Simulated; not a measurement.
Input

```yaml
crystal:
  lattice:
    - [3.9663565345, 0.0, 0.0]
    - [0.0, 3.9663565345, 0.0]
    - [0.0, 0.0, 3.9663565345]
  atoms:
    - { symbol: Sr, position: [0.0, 0.0, 0.0] }
hamiltonian:
  xc: blyp
  pseudopotentials:
    kind: paw
    paw:
      Sr: "pseudopotentials/Sr.paw"
basis:
  ecutwfc: 420
  fft_grid_basis: typed
kpoints:
  mp_grid: { grid: [13, 13, 13], shift: [0, 0, 0] }
magnetization:
  spin_polarized: false
scf:
  occupations: { method: fermi_dirac, width: 0.1 }
```

Output

```
Engine: dft, x86_64-unknown-linux-gnu
Pseudopotentials: kind: paw
Pseudopotential: Sr, paw, valence charge 10, recommended cutoff 420 eV (normal) 
Functional definition: BLYP
  parameter beta = 0.0042
  parameter a = 0.04918
  parameter b = 0.132
  parameter c = 0.2533
  parameter d = 0.349
  exchange = b88_x(beta = beta)
  correlation = lyp_c(a = a, b = b, c = c, d = d)
Crystal: 1 atoms, lattice volume = 62.399 Å³
Basis set: ecut = 420 eV, 1213 PW (Γ), exchange–correlation on 54×54×54 points (8 copies of the dense FFT grid, shifted against one another)
Bands: 9, of which v1, the nominal top of the filled ones, is band 5 counted from 1 (4 counted from 0)
Symmetry: 48 space group operations
Space group: Pm-3m (ITA 221), of the structure as read, at distance tolerance 4.0e-5 Å
k-points: 84 of 2197
Non-local potential: Sr, projectors of the file, l = 0: 3, l = 1: 2, l = 2: 2
PAW form: soft (Blöchl's): semilocal exchange-correlation on the pseudo side does not see the compensation charge
PAW frozen core: Sr, regenerated for the run's functional, and the local potential with it (the file was generated under x = pbe(κ = 0.804, μ = 0.2195149727645171), c = pbe(β = 0.06672455060314922))
PAW one-centre angular grid: Sr, 110 points (default); XC on 64 Gauss nodes
Initial density: superposition of atomic densities (neutral atoms: chi_scale 0, normalization atom), corrected by the library's trained network
Initial wavefunctions: pseudopotential atomic-orbital guess
Functional: x = b88, c = lyp
SCF iter   1: F=—  HF=-3556.267274 eV  |F-HF|=—  |Δ(HF+E_count)|=         —  Δρ=2.77e-3  dr2=4.10e-3  ethr=1.77e-3  ⟨swp⟩=7.2  Hψ=6767  notcnv=0
SCF iter   2: F=—  HF=-3556.268448 eV  |F-HF|=—  |Δ(HF+E_count)|=   1.17e-3  Δρ=1.55e-3  dr2=1.96e-3  ethr=4.10e-5  ⟨swp⟩=2.3  Hψ=1735  notcnv=0
SCF iter   3: F=—  HF=-3556.269518 eV  |F-HF|=—  |Δ(HF+E_count)|=   1.07e-3  Δρ=2.04e-4  dr2=2.09e-5  ethr=1.96e-5  ⟨swp⟩=2.8  Hψ=1212  notcnv=0
SCF iter   4: F=—  HF=-3556.269569 eV  |F-HF|=—  |Δ(HF+E_count)|=   5.04e-5  Δρ=5.88e-5  dr2=3.06e-6  ethr=2.09e-7  ⟨swp⟩=2.2  Hψ=1272  notcnv=0
SCF iter   5: F=—  HF=-3556.269573 eV  |F-HF|=—  |Δ(HF+E_count)|=   3.88e-6  Δρ=1.35e-5  dr2=1.37e-7  ethr=3.06e-8  ⟨swp⟩=2.2  Hψ=1164  notcnv=0
SCF iter   6: F=-3556.269573 eV  HF=-3556.269573 eV  |F-HF|=4.53e-9  |Δ(HF+E_count)|=   6.71e-7  Δρ=2.14e-6  dr2=2.66e-9  ethr=1.00e-9  ⟨swp⟩=2.9  Hψ=1604  notcnv=0
SCF 1 converged in 6 iterations: F = -3556.269573 eV  dr2 = 2.66e-9
SCF converged after 6 iterations
Free energy (F): -3556.269573 eV
Harris-Foulkes:  -3556.269573 eV  (|F-HF|=4.53e-9)
Internal energy: -3556.217375 eV  (E = F + TS)
E sigma→0 (E₀):  -3556.243474 eV
Entropy (-TS):   -0.052198 eV (-52.198 meV/atom)
Fermi energy:    4.578251 eV
--- Per-component energies (eV) ---
  E_band       = -144.393653
  E_kinetic    = 240.952745
  E_local      = -823.731000  (includes V_loc(G=0)·N_el)
  E_nonlocal   = 204.103599
  E_hartree    = 215.560933
  E_xc         = -168.840219
  E_vxc        = -155.471758  (∫ρ·V_xc dr)
  E_paw        = -2709.305448  (= ΣΔE_a)
  E_vpaw       = -41.368327  (= ΣTr[D̂ρ^β])
  E_aug_tail   = -0.000001  (compensation charges beyond the density's cutoff)
  E_ewald      = -515.032845
  E_core_change = 0.074863  (= ΣΔE_core)
  E_smearing   = -0.052198  (= −TS)
  E_closure    = -0.000000  (closes the sum)
  Σ components = -3556.269573   (vs F -3556.269573, Δ=0.00e0)
```

The run behind this took 0.86 s of wall time on 2 threads of Intel Xeon 6975P-C (Granite Rapids). The host was shared with other jobs. The program was a development build.
